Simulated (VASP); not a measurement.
# AlP (F-43m) in VASP: notebook, part 2 of 2

VASP 6.6.1. The steps go on from the part before.

### Step 3. Single point, PBEsol

This run uses another cell than the first one, of 17.35 Å³/atom.

INCAR

```
ALGO     = Normal         # electronic algorithm
EDIFF    = 1E-6           # SCF threshold, eV
ENCUT    = 500            # plane-wave cutoff, eV
GGA      = PS             # functional
GGA_COMPAT= F            
ISIF     = 2              # what is computed and relaxed
ISMEAR   = 0              # smearing method
LASPH    = T              # aspherical terms in the spheres
LCHARG   = F              # write CHGCAR
LREAL    = F              # projectors in reciprocal space
LWAVE    = F              # write WAVECAR
NBANDS   = 11             # bands
NELM     = 120            # most SCF steps
PREC     = Accurate       # precision mode
SIGMA    = 0.01           # smearing width, eV
```

KPOINTS

```
k-points
0
Gamma
  10 10 10
```

POSCAR

```
AlP
1.0
    0.0000000000      2.5890475108      2.5890475108
    2.5890475108      0.0000000000      2.5890475108
    2.5890475108      2.5890475108      0.0000000000
Al P
1 1
Direct
    0.0000000000      0.0000000000      0.0000000000
    0.7500000000      0.7500000000      0.7500000000
```

Potentials or basis: VASP PAW PBE potentials, release 64 (Al, P).

Started as:

```console
$ cat potpaw_PBE.64/Al/POTCAR potpaw_PBE.64/P/POTCAR > POTCAR
$ mpirun -np 1 vasp_std > vasp.out
```

OUTCAR:

```text
EDIFF = 1E-6
   ENCUT = 500
   GGA = PS
   ISIF = 2
   ISMEAR = 0
   LASPH = T
   LREAL = F
   NELM = 120
   PREC = Accurate

 ion  position               nearest neighbor table
   1  0.000  0.000  0.000-   2 2.24   2 2.24   2 2.24   2 2.24
   2  0.750  0.750  0.750-   1 2.24   1 2.24   1 2.24   1 2.24

  LATTYP: Found a face centered cubic cell.
 ALAT       =     5.1780950216

  Lattice vectors:

 A1 = (   0.0000000000,   2.5890475108,   2.5890475108)
 A2 = (   2.5890475108,   0.0000000000,   2.5890475108)
 A3 = (   2.5890475108,   2.5890475108,   0.0000000000)

Analysis of symmetry for initial positions (statically):
=====================================================================
 Subroutine PRICEL returns:
 Original cell was already a primitive cell.

 Routine SETGRP: Setting up the symmetry group for a
 face centered cubic supercell.

 Subroutine GETGRP returns: Found 24 space group operations
 (whereof 24 operations were pure point group operations)
 out of a pool of 48 trial point group operations.

The static configuration has the point symmetry T_d .

Analysis of symmetry for dynamics (positions and initial velocities):
[... 172 lines left out ...]
      5      10.6886      0.00000
      6      10.8297      0.00000
      7      10.8297      0.00000
      8      10.8297      0.00000
      9      15.0774      0.00000
     10      15.0774      0.00000
     11      17.4011      0.00000
[... 309 lines left out ...]
 k-point    24 :       0.4000    0.3000    0.0000
  band No.  band energies     occupation
      1      -4.3873      2.00000
      2       1.4522      2.00000
      3       3.6478      2.00000
      4       4.0536      2.00000
      5       8.2111      0.00000
      6       9.4414      0.00000
      7      14.9229      0.00000
      8      14.9334      0.00000
      9      18.1550      0.00000
     10      18.1778      0.00000
     11      20.8004      0.00000

 [... further k-points ...]

------------------------ aborting loop because EDIFF is reached ----------------------------------------

  FORCE on cell =-STRESS in cart. coord.  units (eV):
  Direction    XX          YY          ZZ          XY          YZ          ZX
  --------------------------------------------------------------------------------------
  -------------------------------------------------------------------------------------
  Total        4.3464366      4.3464366      4.3464366     -0.0000000      0.0000000     -0.0000000
  in kB      200.6290765    200.6290765    200.6290765     -0.0000000      0.0000000     -0.0000000
  external PRESSURE =     200.6290765 kB  Pullay stress =       0.0000000 kB

 VOLUME and BASIS-vectors are now :
 -----------------------------------------------------------------------------
  energy-cutoff  :      500.00
  volume of cell :       34.71
      direct lattice vectors                 reciprocal lattice vectors
     0.000000000  2.589047511  2.589047511    -0.193121215  0.193121215  0.193121215
     2.589047511  0.000000000  2.589047511     0.193121215 -0.193121215  0.193121215
     2.589047511  2.589047511  0.000000000     0.193121215  0.193121215 -0.193121215

 POSITION                                       TOTAL-FORCE (eV/Angst)
 -----------------------------------------------------------------------------------
      0.00000      0.00000      0.00000         0.000000      0.000000      0.000000
      3.88357      3.88357      3.88357        -0.000000     -0.000000     -0.000000
 -----------------------------------------------------------------------------------
    total drift:                               -0.000000     -0.000000     -0.000000

  FREE ENERGIE OF THE ION-ELECTRON SYSTEM (eV)
  ---------------------------------------------------
  free  energy   TOTEN  =       -10.6555796504 eV

  energy  without entropy=      -10.6555796504  energy(sigma->0) =      -10.65557965
```

stdout:

```text
POSCAR found type information on POSCAR AlP
 POSCAR found :  2 types and       2 ions
 scaLAPACK will be used
 -----------------------------------------------------------------------------
|                                                                             |
|                                                                             |
|     You enforced a specific xc type in the INCAR file but a different       |
|     I HOPE YOU KNOW WHAT YOU ARE DOING!                                     |
|                                                                             |
 -----------------------------------------------------------------------------

 LDA part: xc-table for (Slater+PW92), standard interpolation
 POSCAR, INCAR and KPOINTS ok, starting setup
 FFT: planning ... GRIDC
 FFT: planning ... GRID_SOFT
 FFT: planning ... GRID
 WAVECAR not read
 entering main loop
```

Wall time 14 s (1 thread of Intel Xeon Platinum 8488C (Sapphire Rapids), shared host); peak memory 0.16 GiB.

Results:

```yaml
Free_energy: -10.6556 eV
Pressure: 20.1 GPa
Band_gap_on_the_k_mesh: 1.08 eV (least direct gap 3.55 eV)
```

Caveat: the cell stands under pressure; the PAW data sets were made with another functional, which shifts forces and pressure a little. A k mesh can miss the band edges.

### Step 4. Single point, PBEsol

This run uses another cell than the first one, of 17.35 Å³/atom.

INCAR

```
SYSTEM = AlP
PREC = Accurate
ENCUT = 500
EDIFF = 1E-6
ISMEAR = 0
SIGMA = 0.01
LREAL = .FALSE.
LASPH = .TRUE.
NELM = 120
ALGO = Normal
ISIF = 2
LWAVE = .FALSE.
LCHARG = .TRUE.
GGA = PS
LELF = .TRUE.
LVHAR = .TRUE.
NBANDS = 11
GGA_COMPAT = .FALSE.
```

KPOINTS

```
regular mesh
0
G
  10 10 10
  0 0 0
```

POSCAR is that of step 3.

Started as:

```console
$ cat potpaw_PBE.64/Al/POTCAR potpaw_PBE.64/P/POTCAR > POTCAR
$ mpirun -np 1 vasp_std > vasp.out
```

Wall time 14 s (1 thread of Intel Xeon Platinum 8488C (Sapphire Rapids), shared host); peak memory 0.15 GiB.

It converged, with:

* Free energy: -10.6556 eV
* Pressure: 20.1 GPa
* Band gap on the k mesh: 1.08 eV (least direct gap 3.55 eV)

Levels at points of the mesh, in eV from the valence-band top:
```tsv
k point	band 2	band 3	band 4	band 5	band 6	band 7
(0.00, 0.00, 0.00)	0.00	0.00	0.00	4.58	4.72	4.72
(0.50, 0.00, 0.00)	-6.36	-0.86	-0.86	3.33	4.75	4.75
(0.50, 0.50, 0.00)	-5.93	-2.47	-2.47	1.08	2.27	12.30
```

Caveat: the cell stands under pressure; the PAW data sets were made with another functional, which shifts forces and pressure a little. A k mesh can miss the band edges.

### Step 5. Relaxation of cell and atoms, PBEsol, target pressure 20 GPa, at which the enthalpy is minimised

INCAR

```
SYSTEM = AlP
PREC = Accurate ; ENCUT = 500
EDIFF = 1E-7 ; ISMEAR = 0
SIGMA = 0.01 ; LREAL = .False.
LASPH = .True. ; NELM = 120
ALGO = Normal ; ISIF = 3
LWAVE = .False. ; LCHARG = .False.
GGA = PS ; IBRION = 2
NSW = 80 ; EDIFFG = -0.001
PSTRESS = 200.0 ; GGA_COMPAT = .False.
NELMIN = 4
```

KPOINTS

```
regular mesh
0
Gamma
  8 8 8
  0 0 0
```

POSCAR

```
AlP
1.0
    0.0000000000      2.7351727429      2.7351727429
    2.7351727429      0.0000000000      2.7351727429
    2.7351727429      2.7351727429      0.0000000000
Al P
1 1
Direct
    0.0000000000      0.0000000000      0.0000000000
    0.7500000000      0.7500000000      0.7500000000
```

Started as:

```console
$ cat potpaw_PBE.64/Al/POTCAR potpaw_PBE.64/P/POTCAR > POTCAR
$ mpirun -np 1 vasp_std > vasp.out
```

It took 30 s on 1 thread of Intel Xeon Platinum 8488C (Sapphire Rapids), shared host; peak memory 0.15 GiB.

The run converged. Its results:

- Free energy: -10.6571 eV
- Relaxed volume: 17.36 Å³/atom
- Relaxed cell: a = 3.662 Å, b = 3.662 Å, c = 3.662 Å, α = 60.00°, β = 60.00°, γ = 60.00°
- Space group after relaxing (to 0.1 Å): F-43m (No. 216)
- Energy change on relaxing (the run minimises the enthalpy): +169.0 meV/atom
- Ionic steps: 7
- Pressure after relaxing: 20.0 GPa
- Band gap on the k mesh: 1.08 eV (least direct gap 3.55 eV)

The path:
```csv
step,energy change (eV),largest force (eV/Å),pressure (GPa),volume (Å³)
1,0.0000,0.0000,0.04,40.92
2,2.2534,0.0000,74.81,27.61
3,0.2961,0.0000,18.42,35.08
4,0.3300,0.0000,19.70,34.79
5,0.3444,0.0000,20.24,34.67
6,0.3298,0.0000,19.70,34.79
7,0.3380,0.0000,20.00,34.73
```

Final structure:
```yaml
crystal:
  lattice:
    - [0.00000, 2.58944, 2.58944]
    - [2.58944, 0.00000, 2.58944]
    - [2.58944, 2.58944, 0.00000]
  atoms:
    - { symbol: Al, position: [0.00000, 0.00000, 0.00000] }
    - { symbol: P, position: [0.75000, 0.75000, 0.75000] }
```

Levels at points of the mesh, in eV from the valence-band top:
```
           k point  band 2  band 3  band 4  band 5  band 6  band 7
(0.00, 0.00, 0.00)    0.00    0.00    0.00    4.58    4.72    4.72
(0.50, 0.00, 0.00)   -6.36   -0.86   -0.86    3.33    4.75    4.75
(0.50, 0.50, 0.00)   -5.93   -2.47   -2.47    1.08    2.27   12.29
```

Caveat: the cell is relaxed towards a set pressure, so the run minimises the enthalpy, not the energy; the volume moved by over 15 % at a fixed basis, so the end points are rough; the PAW data sets were made with another functional, which shifts forces and pressure a little.

### Step 6. Overview

```csv
task,cell,k mesh,gap on the mesh (eV),pressure (GPa)
single point,"a = 3.868 Å, angles 60.0°, 2 atoms",8 × 8 × 8,1.45,0.0
single point,"a = 3.661 Å, angles 60.0°, 2 atoms",10 × 10 × 10,1.08,20.1
relaxation of cell and atoms,"relaxed to 20 GPa from a = 3.868 Å, angles 60.0°, 2 atoms",8 × 8 × 8,1.08,20.0
```

Alike in all rows: level PBEsol; potentials or basis VASP PAW PBE potentials, release 64 (Al, P); no spin polarisation; cutoff (eV) 500; smearing gaussian 0.01 eV.

Caveats: the PAW data sets were made with another functional, which shifts forces and pressure a little; the cell stands under pressure (at least some runs); the cell is relaxed towards a set pressure, so the run minimises the enthalpy, not the energy (at least some runs); the volume moved by over 15 % at a fixed basis, so the end points are rough (at least some runs).

Total energies depend on the potentials used, so only differences within one code and one set of settings carry meaning.

### Step 7. Comparison with measurements

Step 2. Against the measured gap of AlP, 2.505 eV (indirect; 4.2 K; a printed reference work, data compilation), the calculated 1.45 eV is off by -1.06 eV. The value is that of PBEsol on a finite k mesh, which can miss the band edges, without temperature or zero-point motion. Semilocal functionals fall short of measured gaps as a rule.
